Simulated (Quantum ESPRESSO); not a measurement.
# MgO(001), stepped through the number of layers, part 2 of 11

Wanted: a table for MgO(001) against the number of layers, and what can be fitted to it.

Quantum ESPRESSO 7.5; plane-wave DFT, PBE, GBRV ultrasoft pseudopotentials.

So far. Step 2 (Variable-cell relaxation of the reference):  The last row is no step: it is a fresh SCF in the final cell with a new plane-wave basis, +0 meV from the row before. The relaxed cell has a = 4.253 Å (conventional setting).

## 3. SCF with pw.x of the reference

A bulk run at that cell gives the reference energy and levels.

Contents of ref.bulk.in:

```
&control
  prefix = 'ref.bulk'
  outdir = './out'
  pseudo_dir = './pseudo'
  calculation = 'scf'
  tprnfor = .true.
/
&system
  ibrav = 0
  nat = 4
  ntyp = 2
  ecutwfc = 40
  ecutrho = 200
  occupations = 'smearing'
  smearing = 'fd'
  degauss = 0.002
  nbnd = 20
/
&electrons
  conv_thr = 1e-09
  mixing_beta = 0.4
  electron_maxstep = 120
/
ATOMIC_SPECIES
  Mg  24.3050  mg_pbe_v1.4.uspp.F.UPF
  O   15.9990  o_pbe_v1.2.uspp.F.UPF
CELL_PARAMETERS angstrom
  3.00734847000000 0.00000000000000 0.00000000000000
  0.00000000000000 3.00734847000000 0.00000000000000
  0.00000000000000 0.00000000000000 4.25301517100000
ATOMIC_POSITIONS crystal
  Mg  0.000000000000 0.000000000000 0.000000000000
  O   0.500000000000 0.500000000000 0.000000000000
  Mg  0.500000000000 0.500000000000 0.500000000000
  O   0.000000000000 0.000000000000 0.500000000000
K_POINTS automatic
  7 7 5 0 0 0
```

On the command line:

```console
> OMP_NUM_THREADS=1 mpirun -n 8 pw.x -nk 8 -in ref.bulk.in > ref.bulk.out
```

What it wrote:

```text
[banner, memory and clock lines left out]
Program PWSCF v.7.5 starts
[citation notice left out]

[...]
Message from routine setup:
[...]
bravais-lattice index     =            0
     lattice parameter (alat)  =       5.6831  a.u.
     unit-cell volume          =     259.5739 (a.u.)^3
     number of atoms/cell      =            4
     number of atomic types    =            2
     number of electrons       =        32.00
     number of Kohn-Sham states=           20
     kinetic-energy cutoff     =      40.0000  Ry
     charge density cutoff     =     200.0000  Ry
     scf convergence threshold =      1.0E-09
     mixing beta               =       0.4000
     number of iterations used =            8  plain     mixing
     Exchange-correlation= SLA  PW   PBE  PBE
                           (   1   4   3   4   0   0   0)

[...]
PseudoPot. # 1 for Mg read from file:
     ./pseudo/mg_pbe_v1.4.uspp.F.UPF
     Pseudo is Ultrasoft, Zval = 10.0
     Generated by new atomic code, or converted to UPF format
     Using radial grid of  821 points,  7 beta functions with:
                l(1) =   0
                l(2) =   0
                l(3) =   0
                l(4) =   1
                l(5) =   1
                l(6) =   2
                l(7) =   2
     Q(r) pseudized with  8 coefficients,  rinner =    1.200   1.200   1.200
                                                       1.200   1.200

     PseudoPot. # 2 for O  read from file:
     ./pseudo/o_pbe_v1.2.uspp.F.UPF
     Pseudo is Ultrasoft + core correction, Zval =  6.0
     Generated by new atomic code, or converted to UPF format
     Using radial grid of  737 points,  5 beta functions with:
                l(1) =   0
                l(2) =   0
                l(3) =   1
                l(4) =   1
                l(5) =   2
     Q(r) pseudized with  8 coefficients,  rinner =    0.900   0.900   0.900
                                                       0.900   0.900

     atomic species   valence    mass     pseudopotential
     Mg               10.00    24.30500     Mg( 1.00)
     O                 6.00    15.99900     O ( 1.00)

     16 Sym. Ops., with inversion, found

[...]
number of k points=    30  Fermi-Dirac smearing, width (Ry)=  0.0020
[...]
Dense  grid:    12401 G-vectors     FFT dimensions: (  25,  25,  40)

     Smooth grid:     8909 G-vectors     FFT dimensions: (  24,  24,  36)

     Check: negative core charge=   -0.000003

     Initial potential from superposition of free atoms

     starting charge      31.3995, renormalised to      32.0000
     Starting wfcs are   18 randomized atomic wfcs +    2 random wfcs

     per-process dynamical memory:    17.8 Mb

     Self-consistent Calculation

     iteration #  1     ecut=    40.00 Ry     beta= 0.40
     Davidson diagonalization with overlap
     ethr =  1.00E-02,  avg # of iterations =  4.3

     total energy              =    -315.59562208 Ry
     estimated scf accuracy    <       0.75915543 Ry

     iteration #  2     ecut=    40.00 Ry     beta= 0.40
[...]
total energy              =    -315.74724386 Ry
     estimated scf accuracy    <       0.05527775 Ry

     iteration #  3     ecut=    40.00 Ry     beta= 0.40
[...]
total energy              =    -315.74595194 Ry
     estimated scf accuracy    <       0.01278023 Ry

     iteration #  4     ecut=    40.00 Ry     beta= 0.40
[...]
total energy              =    -315.74675652 Ry
     estimated scf accuracy    <       0.00074693 Ry

     iteration #  5     ecut=    40.00 Ry     beta= 0.40
[...]
total energy              =    -315.74685562 Ry
     estimated scf accuracy    <       0.00011864 Ry

     iteration #  6     ecut=    40.00 Ry     beta= 0.40
[...]
total energy              =    -315.74688301 Ry
     estimated scf accuracy    <       0.00000214 Ry

     iteration #  7     ecut=    40.00 Ry     beta= 0.40
[...]
total energy              =    -315.74688357 Ry
     estimated scf accuracy    <       0.00000022 Ry

     iteration #  8     ecut=    40.00 Ry     beta= 0.40
[...]
total energy              =    -315.74688358 Ry
     estimated scf accuracy    <       0.00000004 Ry

     iteration #  9     ecut=    40.00 Ry     beta= 0.40
[...]
total energy              =    -315.74688360 Ry
     estimated scf accuracy    <          1.5E-09 Ry

     iteration # 10     ecut=    40.00 Ry     beta= 0.40
[...]
End of self-consistent calculation

          k = 0.0000 0.0000 0.0000 (  1093 PWs)   bands (ev):

   -64.9346 -64.9247 -31.7453 -31.7062 -31.7062 -31.6805 -31.6805 -31.6803
    -9.5930  -8.1332   3.5388   6.1774   6.1774   7.4783   7.4785   7.4785
    11.9691  16.5920  17.1757  20.2904

          k = 0.0000 0.0000 0.1414 (  1104 PWs)   bands (ev):

   -64.9337 -64.9256 -31.7397 -31.7037 -31.7037 -31.6872 -31.6829 -31.6829
    -9.4563  -8.2740   3.7535   6.2833   6.2833   6.7685   7.3316   7.3316
    12.7987  16.9145  17.0319  20.4341

[...]
the Fermi energy is     9.9670 ev

!    total energy              =    -315.74688361 Ry
     estimated scf accuracy    <          9.4E-11 Ry
     smearing contrib. (-TS)   =       0.00000000 Ry
     internal energy E=F+TS    =    -315.74688361 Ry

     The total energy is F=E-TS. E is the sum of the following terms:
     one-electron contribution =    -176.65695864 Ry
     hartree contribution      =      97.54332634 Ry
     xc contribution           =     -48.92542460 Ry
     ewald contribution        =    -187.70782670 Ry

     convergence has been achieved in  10 iterations

     Forces acting on atoms (cartesian axes, Ry/au):

     atom    1 type  1   force =     0.00000000    0.00000000    0.00000000
     atom    2 type  2   force =     0.00000000    0.00000000    0.00000000
     atom    3 type  1   force =     0.00000000    0.00000000    0.00000000
     atom    4 type  2   force =     0.00000000    0.00000000    0.00000000

     Total force =     0.000000     Total SCF correction =     0.000000

[...]
```

The job ended after 2.6 s (8 MPI ranks of Arm Neoverse V1, shared host; peak memory 0.44 GiB).

This step gave:

- free energy: -4295.9552 eV
- Fermi energy: 9.967 eV
- valence top, on the run's zero: 7.478 eV
- conduction bottom, on the run's zero: 11.97 eV
- gap by band count: 4.491 eV

(Continued in part 3 of 11.)

[Logs are printed without paths, hosts, clocks, repeated set-up lines and the standing remarks that a program may print on its own settings, such as how far it seeks lower states.]

[Hosts, paths, dates, database ids (printed as entryN), source tags and the programs' standing remarks are cut or masked in the printed files.]

[Maps of the electrostatic potential energy from the unnamed code leave out the sawtooth potential of an applied field or a dipole correction, so their vacuum need not be flat; planar profiles and work functions include it.]
